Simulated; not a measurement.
Energy ranking of MgPbBr3 structures

Computed with DFT PBE, scalar-relativistic, plane waves, PAW. Settings: cutoff 420 eV, Γ-centred meshes spaced at most about 0.3 Å⁻¹, and about 0.25 Å⁻¹ or finer for metals (2π included), Gaussian smearing. No spin polarisation.

Energies over the elements count from the elements' standard structures at the same level, with no fitted energy shifts. The references include crystalline Br.

All energies are static (0 K, no zero-point motion). The comparison covers the computed candidates alone. For metals, differences of a few meV/atom aren't resolved. Weakly bound directions are ill-defined at this level, which has no dispersion term (P-62m), and this can change margins and order among such cells. Spin–orbit coupling, which can matter for Pb, is left out. In Pm-3m, P-62m, P6/mmm at 41.6 Å³/atom, P4/mmm, P6/mmm at 39.6 Å³/atom an odd number of electrons in the primitive cell allows no gap without spin; a larger cell or a magnetic state could open one. The reference form of Br is held partly by dispersion forces, which this level lacks.

Invented guesses were relaxed alike, and ends that match in structure were merged. ΔE counts from the first row. Coordination counts Br atoms around Mg and Pb (those within 1.25 times the shortest such distance or 1.15 times the sum of covalent radii; the shortest distance is added where it is long for a bond). The ends were matched against large subsets of the Crystallography Open Database and the Materials Project, so a missing match doesn't prove that a structure is unreported.

```tsv
#	reached from	type and space group	atoms	Å³/atom	coordination	ΔE (meV/atom)	gap on mesh (eV)	in databases
1	TbBPd3 type (Pm-3m)	cubic perovskite, Pm-3m (No. 221)	5	29.4	Mg 6, Pb 12 from 3.7 Å	0	0.00	no match
2	random cell	P-62m (No. 189)	5	61.3	Mg 6 from 4.0 Å, Pb 3	626	0.00	no match
3	random cell	P6/mmm (No. 191)	5	41.6	Mg 12 from 4.3 Å, Pb 6 from 3.3 Å	739	0.00	no match
4	random cell	P4/mmm (No. 123)	5	40.3	Mg 8 from 4.2 Å, Pb 2	748	0.00	no match
5	random cell	P6/mmm (No. 191)	5	39.6	Mg 6 from 3.2 Å, Pb 12 from 4.3 Å	824	0.00	no match
```

The lowest: Space group Pm-3m (No. 221), cubic, a = 5.280 Å. Around Mg lie 6 Br at 2.64 Å; around Pb lie 12 Br at 3.73 Å (long contacts); around Br lie 2 Mg at 2.64 Å, 4 Pb at 3.73 Å and 8 Br at 3.73 Å. Its energy over the elements is −0.83 eV/atom. Whether it is stable depends on the other phases of the system, which aren't compared here. An observed structure of this formula, if there is one, may be missing.

```xyz
5
Lattice="5.2796 0.0000 0.0000 0.0000 5.2796 0.0000 0.0000 0.0000 5.2796" Properties=species:S:1:pos:R:3 pbc="T T T"
Mg    2.6398    2.6398    2.6398
Pb    0.0000    0.0000    0.0000
Br    0.0000    2.6398    2.6398
Br    2.6398    0.0000    2.6398
Br    2.6398    2.6398    0.0000
```

The second: Space group P-62m (No. 189), hexagonal, a = 7.847 Å, c = 5.745 Å. Mg is surrounded by 2 Pb at 2.87 Å; Pb is surrounded by 3 Br at 2.76 Å and 2 Mg at 2.87 Å; Br is surrounded by 1 Pb at 2.76 Å. Counting Br atoms around Mg and Pb, the first has Mg 6, Pb 12 from 3.7 Å and the second has Mg 6 from 4.0 Å, Pb 3. Cells relaxed within their symmetry can be saddle points. Some types were kept out of the candidates beforehand, so the set may lack a known form.
